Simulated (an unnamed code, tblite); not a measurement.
# PbBrF with GFN1-xTB from a Python script

These are simulated results from tblite 0.8.0, not measurements. The cell was built from a prototype and was relaxed with r2SCAN in plane waves (unnamed code). It may be hypothetical. It is a single sheet, repeated along a and b, with vacuum along c. All runs are without spin polarisation.

In-plane lattice: a = 4.137 Å, b = 4.137 Å, γ = 120.0°; thickness between the outer nuclei 2.59 Å. Pb has 3 F at 2.50 Å and 3 Br at 3.01 Å; F has 3 Pb at 2.50 Å; Br has 3 Pb at 3.01 Å.

tblite solves periodic systems at the zone centre alone, so the script builds a cluster of 3×3×1 conventional cells (27 atoms), which folds in a coarse mesh of k points.

The script, run.py:

```python
import json
from ase import Atoms
from ase.build import make_supercell
from ase.units import Bohr, GPa, Hartree
from tblite.interface import Calculator

atoms = Atoms(['Pb', 'F', 'Br'],
              cell=[[4.136709, 0.0, -0.0], [-2.068354, 3.582495, -0.0], [-0.0, -0.0, 29.337741]],
              scaled_positions=[[0.0, 0.0, 0.319107], [0.333333, 0.666667, 0.344778], [0.666667, 0.333333, 0.256431]],
              pbc=True)
cluster = make_supercell(atoms, [[3, 0, 0], [0, 3, 0], [0, 0, 1]])
calc = Calculator('GFN1-xTB', cluster.numbers, cluster.positions / Bohr, lattice=cluster.cell[:] / Bohr, periodic=cluster.pbc)
calc.set('temperature', 0.02 / Hartree)
calc.set('max-iter', 150)
res = calc.singlepoint()
levels = res.get('orbital-energies') * Hartree
nv = round(res.get('orbital-occupations').sum() / 2)
cells = len(cluster) // len(atoms)
out = {'energy_per_cell': res.get('energy') * Hartree / cells, 'homo': levels[nv - 1], 'lumo': levels[nv],
       'stress': (-res.get('virial') * Hartree / cluster.get_volume() / GPa).tolist(), 'charges': res.get('charges')[:len(atoms)].tolist(), 'electrons': 2 * nv / cells}
json.dump(out, open('results.json', 'w'))
for key, value in out.items():
    print(key, value)
```

Command: `python run.py`.

The log:

```
------------------------------------------------------------
  cycle        total energy    energy error   density error
------------------------------------------------------------
      1     -94.31667452112  -9.4255354E+01   7.7097867E-01
      2     -94.75492395912  -4.3824944E-01   3.7800602E-01
      3     -95.70191749296  -9.4699353E-01   3.9394314E-01
      4     -97.17309630656  -1.4711788E+00   6.1200223E-02
      5     -97.15204083759   2.1055469E-02   1.2711949E-01
      6     -97.15137616776   6.6466983E-04   9.3540845E-02
      7     -97.22692721024  -7.5551042E-02   8.4080700E-03
      8     -97.22770813527  -7.8092503E-04   9.9760835E-04
      9     -97.22771801197  -9.8767002E-06   3.9642667E-04
     10     -97.22772038363  -2.3716525E-06   1.6722199E-05
     11     -97.22772038583  -2.2031799E-09   1.0136374E-05
------------------------------------------------------------

energy_per_cell -293.966781298669
homo -11.054114966094739
lumo -6.705331939840723
stress [[-0.937706185834588, -5.815333917213328e-05, 8.057135634577889e-06], [-5.815333917216722e-05, -0.9377715010668664, -4.329757075796962e-06], [8.057135634569432e-06, -4.3297570757946896e-06, -0.6478394546053027]]
charges [0.760040575702092, -0.5558994270586455, -0.20414108488037636]
electrons 18.0
```

The cycle table is in hartree for the whole cluster, and the lines after it are in eV (the energy for one cell). The printed stress is in GPa and positive in compression, and the pressure is its mean diagonal, here averaged over the vacuum too.

GFN1-xTB gives a gap of 4.35 eV. On the same cell, plane-wave PBE (unnamed code, 12×12×1 k points and the special points) gives a gap of 3.44 eV and r2SCAN a gap of 3.89 eV; on shared hosts these took about 20 and 55 core-seconds on the 3-atom cell. Spin-orbit coupling, left out in all these runs, can cut or reorder the gap by tenths of an eV, up to about 1 eV with Pb or Bi. xTB was fitted to molecules, so gaps, charges and pressures of solids can be far off, and the gap also depends on the size of the cluster.

xTB was fitted mostly to molecules, and a small cluster samples few k points, so gaps, pressures and kinks along a curve can be far from a solid's.

Spin-orbit coupling is left out; in compounds of Pb, Bi, Tl or Hg it can lower a gap by up to about 1 eV, split its edges or invert the bands.
